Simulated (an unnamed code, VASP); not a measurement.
Two plane-wave programs on Mg

Contents of INCAR:

```
SYSTEM = Mg
  PREC = Accurate
  ENCUT = 600
  EDIFF = 1E-7
  ISMEAR = -1
  SIGMA = 0.1
  LREAL = .FALSE.
  LASPH = .TRUE.
  NELM = 60
  ALGO = Normal
  ISIF = 3
  LWAVE = .FALSE.
  LCHARG = .FALSE.
  GGA = PE
  IBRION = 2
  NSW = 60
  EDIFFG = -0.005
```

Contents of KPOINTS:

```
regular mesh
0
G
  12 12 12
  0 0 0
```

File POSCAR:

```
Mg
1.0
    0.0000000000      3.0606187252      3.0606187252
    3.0606187252      0.0000000000      3.0606187252
    3.0606187252      3.0606187252      0.0000000000
Mg
2
Direct
   -0.1250000000     -0.1250000000     -0.1250000000
    0.1250000000      0.1250000000      0.1250000000
```

Input for the unnamed code:

```yaml
crystal:
  lattice:
    - [0.0, 3.0606187252, 3.0606187252]
    - [3.0606187252, 0.0, 3.0606187252]
    - [3.0606187252, 3.0606187252, 0.0]
  atoms:
    - { symbol: Mg, position: [-0.125, -0.125, -0.125] }
    - { symbol: Mg, position: [0.125, 0.125, 0.125] }
kpoints:
  mp_grid: { grid: [12, 12, 12] }
scf:
  occupations: { method: fermi_dirac, width: 0.1 }
hamiltonian:
  xc: pbe
  pseudopotentials: { kind: paw }
output:
  forces: true
  stress: true
relax:
  f_tol: 0.005
  max_steps: 40
  cell: {}
```

Alike in both runs: task relaxation of cell and atoms; functional PBE; k mesh 12 × 12 × 12; occupations fermi-dirac, width 0.1 eV; no spin polarisation.

```csv
,VASP,unnamed code
version,VASP 6.6.1,unnamed code
potentials or method,"VASP PAW PBE potentials, release 64 (Mg)","PAW with the unnamed code's default frozen-core files, scalar-relativistic"
plane-wave cutoff (eV),600,420
valence electrons in the cell,4,20
```

The unnamed code gave:

```
relaxed volume (Å³/atom)                                     : 40.48
relaxed cell length with the largest relative difference (Å) : 4.856
energy change over the relaxation (meV/atom)                 : -205
```

Q: What did VASP give for the same quantities?

A: Relaxed volume (Å³/atom): 40.50; relaxed cell length with the largest relative difference (Å): 4.856; energy change over the relaxation (meV/atom): -205.

The two sets of potentials don't hold the same shells in valence.

Caveats: the volume moved by over 15 % (VASP).

Run times:

|  | unnamed code | VASP |
| --- | --- | --- |
| wall time | 23 s | not given |
| run on | 1 thread | 1 core |
| processor | Arm Neoverse V1 | AMD EPYC 7571 |
| launch command | `dft run input.yaml --threads 1 --pin off --max-ram 2048MiB --backend cpu --events-out ev --progress --plain --runs-dir out` | `mpirun -np 1 vasp_std > vasp.out` |

Each time is that of a single run on a shared host, so it is rough. The unnamed code's time covers its whole relaxation, of 8 steps. The unnamed code was a development build.
